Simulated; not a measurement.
Zn-67 NMR of the central transition in ZnH6Se2O8

Cell: a structure deposited in the COD whose atoms were relaxed with PBE, the cell held.

Space group P2_1/c (No. 14); a = 7.1550, b = 6.8880, c = 8.4340 Å, β = 118.65°.

| site | Wyckoff | site symmetry | x | y | z |
| --- | --- | --- | --- | --- | --- |
| Zn | 2a | -1 | 0.0000 | 0.0000 | 0.0000 |
| H3 | 4e | 1 | 0.2081 | 0.8375 | 0.5802 |
| H7 | 4e | 1 | 0.5050 | 0.5132 | 0.7464 |
| H11 | 4e | 1 | 0.1086 | 0.7158 | 0.8719 |
| Se | 4e | 1 | 0.3263 | 0.2233 | 0.8743 |
| O19 | 4e | 1 | 0.0766 | 0.3313 | 0.3336 |
| O23 | 4e | 1 | 0.8067 | 0.2698 | 0.5027 |
| O27 | 4e | 1 | 0.2870 | 0.0772 | 0.2436 |
| O31 | 4e | 1 | 0.3436 | 0.0366 | 0.7281 |

One atom of each set is listed.

All values are calculated (DFT, r2SCAN, plane waves and PAW, scalar-relativistic, 500 eV cutoff, Γ-centred 4×4×4 k-points, Fermi–Dirac smearing 0.02 eV), not measured.

Zn-67 has I = 5/2 and Q = 122.0 mb (Pyykkö 2018); at 35.2 T its Larmor frequency is ν₀ = 94.0 MHz. Only the quadrupole interaction is simulated: positions count from each site's isotropic chemical shift, and J coupling is left out, as are shift anisotropy and dipolar coupling, which fast spinning averages.

(1) Simulate the second-order pattern (fast magic-angle spinning, Gaussian broadening 0.6 kHz) of site Zn (6 O at 2.09–2.16 Å).

Results:

(1) The calculation gives C_Q = 8.15 MHz and η = 0.19, so ν_Q = 1.22 MHz and the centre of gravity lies at -45.7 ppm (-4.30 kHz).

| offset (kHz) | height |
| --- | --- |
| -11.09 | 1 |
| -10.63 | 4 |
| -10.17 | 8 |
| -9.70 | 8 |
| -9.24 | 8 |
| -8.78 | 9 |
| -8.32 | 9 |
| -7.86 | 10 |
| -7.39 | 23 |
| -6.93 | 52 |
| -6.47 | 81 |
| -6.01 | 86 |
| -5.54 | 68 |
| -5.08 | 60 |
| -4.62 | 58 |
| -4.16 | 58 |
| -3.69 | 60 |
| -3.23 | 65 |
| -2.77 | 77 |
| -2.31 | 100 |
| -1.85 | 94 |
| -1.38 | 68 |
| -0.92 | 27 |
| -0.46 | 2 |

The largest force is 0.8 eV/Å, so the atoms aren't at the calculated equilibrium and relaxing them would move these values. With these PAW files V_zz is typically within 2 to 3 % of all-electron values, but misses above 10 % occur on Zn.

The run took 86 s of wall time (5.7 min of CPU time) and 3.1 GiB at its peak, on 4 threads of Arm Neoverse V1 (aarch64; 8 cores open to the job, memory cap 8.0 GiB, no GPU), a shared host with a load of 0.3 a core.
